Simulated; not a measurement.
A plane-wave DFT run (scalar-relativistic PAW potentials unless the input names others): input and command.

```yaml
crystal:
  lattice:
    - [3.986893088, 0.0, 0.0]
    - [-1.993446544, 3.4527506964, 0.0]
    - [0.0, 0.0, 6.4074199124]
  atoms:
    - { symbol: In, position: [0.0, 0.0, 0.0] }
    - { symbol: P, position: [0.6666666667, 0.3333333333, 0.25] }
    - { symbol: In, position: [0.3333333333, 0.6666666667, 0.5] }
    - { symbol: P, position: [0.6666666667, 0.3333333333, 0.75] }
basis:
  ecutwfc: 420
kpoints:
  mp_grid: { grid: [12, 12, 6] }
hamiltonian:
  xc: pbe
scf:
  occupations: { method: gaussian, width: 0.1 }
  max_iter: 50
output:
  forces: true
  eigenvalues: true
  stress: true
total_charge: 0.5
```

```bash
dft run input.yaml --threads 1 --pin off --max-ram 2560MiB --backend cpu --events-out ev --progress --plain --runs-dir out
```

Abridged log:
```
Pseudopotentials: kind: paw
Pseudopotential: In, paw, valence charge 13, recommended cutoff 420 eV (normal)
Pseudopotential: P, paw, valence charge 5, recommended cutoff 420 eV (normal)
Functional definition: PBE
Crystal: 4 atoms, lattice volume = 88.203 Å³
Basis set: ecut = 420 eV, 1761 PW (Γ), exchange–correlation on 54×54×90 points (8 copies of the dense FFT grid, shifted against one another)
Bands: 22, of which v1, the nominal top of the filled ones, is band 18 counted from 1 (17 counted from 0)
Symmetry: 24 space group operations
Space group: P63/mmc (ITA 194), of the structure as read, at distance tolerance 4.5e-5 Å
k-points: 76 of 864
Initial density: superposition of atomic densities (neutral atoms scaled as one to the charged cell's electrons: chi_scale 0, normalization atom), corrected by the library's trained network
Initial wavefunctions: pseudopotential atomic-orbital guess
Functional: x = pbe(κ = 0.804, μ = 0.21951497), c = pbe(β = 0.06672455)
SCF iter   1: F=—  HF=-12711.440316 eV  |F-HF|=—  |Δ(HF+E_count)|=         —  Δρ=2.88e-2  dr2=8.63e-1  ethr=1.77e-3  ⟨swp⟩=7.0  Hψ=8873  notcnv=0
SCF iter   2: F=—  HF=-12711.134685 eV  |F-HF|=—  |Δ(HF+E_count)|=   3.06e-1  Δρ=1.09e-2  dr2=1.55e-1  ethr=1.77e-3  ⟨swp⟩=2.4  Hψ=3926  notcnv=0  defer=6
SCF iter   3: F=—  HF=-12711.069640 eV  |F-HF|=—  |Δ(HF+E_count)|=   6.50e-2  Δρ=2.79e-3  dr2=1.04e-2  ethr=4.36e-4  ⟨swp⟩=2.0  Hψ=3336  notcnv=0  defer=6
SCF iter   4: F=—  HF=-12711.064995 eV  |F-HF|=—  |Δ(HF+E_count)|=   4.64e-3  Δρ=6.82e-4  dr2=5.76e-4  ethr=2.93e-5  ⟨swp⟩=2.8  Hψ=3002  notcnv=0  defer=6
SCF iter   5: F=—  HF=-12711.065059 eV  |F-HF|=—  |Δ(HF+E_count)|=   6.35e-5  Δρ=1.79e-4  dr2=4.80e-5  ethr=1.62e-6  ⟨swp⟩=2.4  Hψ=2337  notcnv=0  defer=6
SCF iter   6: F=—  HF=-12711.065101 eV  |F-HF|=—  |Δ(HF+E_count)|=   4.22e-5  Δρ=5.22e-5  dr2=3.89e-6  ethr=1.35e-7  ⟨swp⟩=2.1  Hψ=2365  notcnv=0  defer=6
SCF iter   7: F=—  HF=-12711.065105 eV  |F-HF|=—  |Δ(HF+E_count)|=   4.21e-6  Δρ=1.17e-5  dr2=1.36e-7  ethr=1.10e-8  ⟨swp⟩=2.0  Hψ=2340  notcnv=0  defer=6
SCF iter   8: F=-12711.065105 eV  HF=-12711.065105 eV  |F-HF|=3.62e-9  |Δ(HF+E_count)|=   1.37e-7  Δρ=3.00e-6  dr2=1.02e-8  ethr=2.82e-10  ⟨swp⟩=7.2  Hψ=7487  notcnv=0
SCF 1 converged in 8 iterations: F = -12711.065105 eV  dr2 = 1.02e-8
SCF converged after 8 iterations
Free energy (F): -12711.065105 eV
Harris-Foulkes:  -12711.065105 eV  (|F-HF|=3.62e-9)
Internal energy: -12711.055717 eV  (E = F + TS)
E sigma→0 (E₀):  -12711.060411 eV
Entropy (-TS):   -0.009389 eV (-2.347 meV/atom)
Fermi energy:    8.712151 eV
--- Forces (eV/Å), atoms counted from 1 ---
  atom   1  In     0.00000000     0.00000000     0.00000000
  atom   2  P      0.00000000     0.00000000     0.00000000
  atom   3  In     0.00000000     0.00000000     0.00000000
  atom   4  P      0.00000000     0.00000000     0.00000000
--- Stress (GPa, compression-positive) ---
        1.185277       0.000000       0.000000
        0.000000       1.185277       0.000000
        0.000000       0.000000       0.100037
  P = ⅓ Tr σ = 0.8235 GPa (8.235 kbar)
```

Problem. What is wrong with this input?

Solution. The fault is a net charge on a solid that should be neutral, 0.5 electrons a cell too few, offset by a uniform background, so that energy and pressure hang on that convention (total_charge: not typed → 0.5, the first being the value of the sound run). Setting it back cures it. The run converged all the same, with a total energy on another zero, pressure 0.82 GPa (with the neutralising background of the charged cell), largest force 0.000 eV/Å, no gap on the mesh, so convergence alone doesn't show that an input is right. A reference run on usual settings, whose relaxation ended at this geometry, converged, and the end of its own relaxation has pressure 0.01 GPa, largest force 0.000 eV/Å, no gap on the mesh.

It took 21 s on 1 thread of Intel(R) Xeon(R) Processor @ 2.50GHz (Skylake/Cascade Lake), with other jobs on the host, peak memory 0.43 GiB.